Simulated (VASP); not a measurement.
The system is InGaAs2.

```xyz
16
Lattice="0.0000 5.8600 5.8600 5.8600 0.0000 5.8600 5.8600 5.8600 0.0000" Properties=species:S:1:pos:R:3 pbc="T T T"
Ga    0.0000    0.0000    0.0000
Ga    2.9300    0.0000    2.9300
Ga    2.9300    5.8600    2.9300
Ga    5.8600    5.8600    5.8600
In    2.9300    2.9300    0.0000
In    5.8600    2.9300    2.9300
In    0.0000    2.9300    2.9300
In    2.9300    2.9300    5.8600
As    1.4650    1.4650    1.4650
As    4.3950    4.3950    1.4650
As    4.3950    1.4650    4.3950
As    7.3250    4.3950    4.3950
As    1.4650    4.3950    4.3950
As    4.3950    7.3250    4.3950
As    4.3950    4.3950    7.3250
As    7.3250    7.3250    7.3250
```

The cell comes from a database or a generator and needn't be the stable form of this composition.

```yaml
Program: VASP 6.6.1
Task: relaxation of cell and atoms
Functional: PBE
Potentials_or_basis: VASP PAW PBE potentials, release 64 (Ga_d, In_d, As)
Cutoff: 520 eV
k_mesh: 4 × 4 × 4
Occupations: gaussian, width 0.03 eV
Spin: no spin polarisation
```

At the start: pressure 4.3 GPa; volume 25.15 Å³/atom.

Task: Where does the relaxation end?

Result: Over 15 steps the energy falls by 57.0 meV/atom and the volume is 26.61 Å³/atom (+5.8 %); space group P-4m2 (No. 115, to 0.05 Å).

The path:
```
step  energy change (eV)  largest force (eV/Å)  pressure (GPa)  volume (Å³)
   1              0.0000                1.4180            4.32       402.46
   2             -0.7327                0.3994           -1.79       443.28
   3             -0.7514                0.5213           -1.10       437.14
   4             -0.8819                0.2366           -0.44       430.13
   5             -0.9105                0.0039            0.16       424.66
   6             -0.9107                0.0168            0.11       425.11
   7             -0.9117                0.0064           -0.02       426.18
   8             -0.9117                0.0094           -0.06       426.32
   9             -0.9117                0.0080           -0.02       426.25
  10             -0.9117                0.0087           -0.03       426.28
  11             -0.9120                0.0066            0.00       426.05
  12             -0.9120                0.0057            0.01       425.95
  13             -0.9121                0.0039            0.03       425.76
  14             -0.9121                0.0050            0.00       425.87
  15             -0.9121                0.0045            0.03       425.82
```

Final structure:
```
Ga In As
1.0
     0.00000    6.00334    5.95524
     5.95524    0.00000    5.95524
     5.95524    6.00334    0.00000
Ga In As
4 4 8
Direct
  0.00000 0.00000 0.00000
  0.00000 0.50000 0.00000
  0.50000 0.00000 0.50000
  0.50000 0.50000 0.50000
  0.00000 0.00000 0.50000
  0.00000 0.50000 0.50000
  0.50000 0.00000 0.00000
  0.50000 0.50000 0.00000
  0.11533 0.13467 0.11533
  0.13467 0.11533 0.63467
  0.11533 0.63467 0.11533
  0.13467 0.61533 0.63467
  0.63467 0.11533 0.13467
  0.61533 0.13467 0.61533
  0.63467 0.61533 0.13467
  0.61533 0.63467 0.61533
```

The PBE cell relaxation behind this (16 atoms in its input) needed 99 min of wall time on one MPI rank of Intel Xeon Platinum 8488C (Sapphire Rapids). Launch command: `mpirun -np 1 vasp_std > vasp.out`. The host was shared, so the time is rough.
